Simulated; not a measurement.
input.yaml

```yaml
crystal:
  lattice:
    - [3.6081392628, 0.0, 0.0]
    - [-1.8040696314, 3.124740262, 0.0]
    - [0.0, 0.0, 12.2056790263]
  atoms:
    - { symbol: Bi, position: [1.0, 0.0, 1.0] }
    - { symbol: Bi, position: [1.0, 0.0, 0.5] }
    - { symbol: Bi, position: [0.3333333333, 0.6666666667, 0.25] }
    - { symbol: Bi, position: [0.6666666667, 0.3333333333, 0.75] }
hamiltonian:
  xc: blyp
  pseudopotentials:
    kind: paw
    paw:
      Bi: "pseudopotentials/Bi.paw"
basis:
  ecutwfc: 420
  fft_grid_basis: typed
kpoints:
  mp_grid: { grid: [13, 13, 4], shift: [0, 0, 0] }
magnetization:
  spin_polarized: false
scf:
  occupations: { method: fermi_dirac, width: 0.1 }
```

and its output:

```
Engine: dft, aarch64-unknown-linux-gnu
Pseudopotentials: kind: paw
Pseudopotential: Bi, paw, valence charge 15, recommended cutoff 420 eV (normal) 
Functional definition: BLYP
  parameter beta = 0.0042
  parameter a = 0.04918
  parameter b = 0.132
  parameter c = 0.2533
  parameter d = 0.349
  exchange = b88_x(beta = beta)
  correlation = lyp_c(a = a, b = b, c = c, d = d)
Crystal: 4 atoms, lattice volume = 137.613 Å³
Basis set: ecut = 420 eV, 2657 PW (Γ), exchange–correlation on 50×50×180 points (8 copies of the dense FFT grid, shifted against one another)
Bands: 35, of which v1, the nominal top of the filled ones, is band 30 counted from 1 (29 counted from 0)
Symmetry: 24 space group operations
Space group: P63/mmc (ITA 194), of the structure as read, at distance tolerance 5.2e-5 Å
k-points: 63 of 676
Non-local potential: Bi, projectors of the file, l = 0: 2, l = 1: 2, l = 2: 2, l = 3: 2
PAW form: soft (Blöchl's): semilocal exchange-correlation on the pseudo side does not see the compensation charge
PAW frozen core: Bi, regenerated for the run's functional, and the local potential with it (the file was generated under x = pbe(κ = 0.804, μ = 0.2195149727645171), c = pbe(β = 0.06672455060314922))
PAW one-centre angular grid: Bi, 590 points (default); XC on 64 Gauss nodes
Initial density: superposition of atomic densities (neutral atoms: chi_scale 0, normalization atom), corrected by the library's trained network
Initial wavefunctions: pseudopotential atomic-orbital guess
Functional: x = b88, c = lyp
SCF iter   1: F=—  HF=-49700.111522 eV  |F-HF|=—  |Δ(HF+E_count)|=         —  Δρ=5.04e-3  dr2=3.26e-2  ethr=1.77e-3  ⟨swp⟩=7.0  Hψ=9694  notcnv=0
SCF iter   2: F=—  HF=-49700.108638 eV  |F-HF|=—  |Δ(HF+E_count)|=   2.88e-3  Δρ=3.26e-3  dr2=1.56e-2  ethr=5.44e-5  ⟨swp⟩=1.0  Hψ=2720  notcnv=0
SCF iter   3: F=—  HF=-49700.107313 eV  |F-HF|=—  |Δ(HF+E_count)|=   1.32e-3  Δρ=6.31e-4  dr2=6.45e-4  ethr=2.61e-5  ⟨swp⟩=2.0  Hψ=2487  notcnv=0
SCF iter   4: F=—  HF=-49700.107511 eV  |F-HF|=—  |Δ(HF+E_count)|=   1.98e-4  Δρ=3.09e-4  dr2=8.98e-5  ethr=1.08e-6  ⟨swp⟩=2.0  Hψ=4081  notcnv=0
SCF iter   5: F=—  HF=-49700.107446 eV  |F-HF|=—  |Δ(HF+E_count)|=   6.47e-5  Δρ=8.56e-5  dr2=1.18e-5  ethr=1.50e-7  ⟨swp⟩=2.0  Hψ=3812  notcnv=0
SCF iter   6: F=—  HF=-49700.107459 eV  |F-HF|=—  |Δ(HF+E_count)|=   1.27e-5  Δρ=2.27e-5  dr2=1.03e-6  ethr=1.97e-8  ⟨swp⟩=3.0  Hψ=4527  notcnv=0
SCF iter   7: F=-49700.107460 eV  HF=-49700.107460 eV  |F-HF|=3.26e-8  |Δ(HF+E_count)|=   1.11e-6  Δρ=4.08e-6  dr2=2.75e-8  ethr=1.67e-10  ⟨swp⟩=2.0  Hψ=5497  notcnv=0
SCF 1 converged in 7 iterations: F = -49700.107460 eV  dr2 = 2.75e-8
SCF converged after 7 iterations
Free energy (F): -49700.107460 eV
Harris-Foulkes:  -49700.107460 eV  (|F-HF|=3.26e-8)
Internal energy: -49700.012509 eV  (E = F + TS)
E sigma→0 (E₀):  -49700.059985 eV
Entropy (-TS):   -0.094951 eV (-23.738 meV/atom)
Fermi energy:    10.679753 eV
--- Per-component energies (eV) ---
  E_band       = -388.899265
  E_kinetic    = 1208.631137
  E_local      = -5893.279911  (includes V_loc(G=0)·N_el)
  E_nonlocal   = 2224.258824
  E_hartree    = 1882.411080
  E_xc         = -594.857010
  E_vxc        = -564.141589  (∫ρ·V_xc dr)
  E_paw        = -42773.479433  (= ΣΔE_a)
  E_vpaw       = -1129.192042  (= ΣTr[D̂ρ^β])
  E_aug_tail   = -0.002058  (compensation charges beyond the density's cutoff)
  E_ewald      = -5753.355607
  E_core_change = -0.339533  (= ΣΔE_core)
  E_smearing   = -0.094951  (= −TS)
  E_closure    = -0.000000  (closes the sum)
  Σ components = -49700.107460   (vs F -49700.107460, Δ=0.00e0)
```

Cost: the run behind this (4 atoms in its input) took 7.9 s (wall time) on 2 threads of Arm Neoverse V1. The host was shared, and the program was a development build.
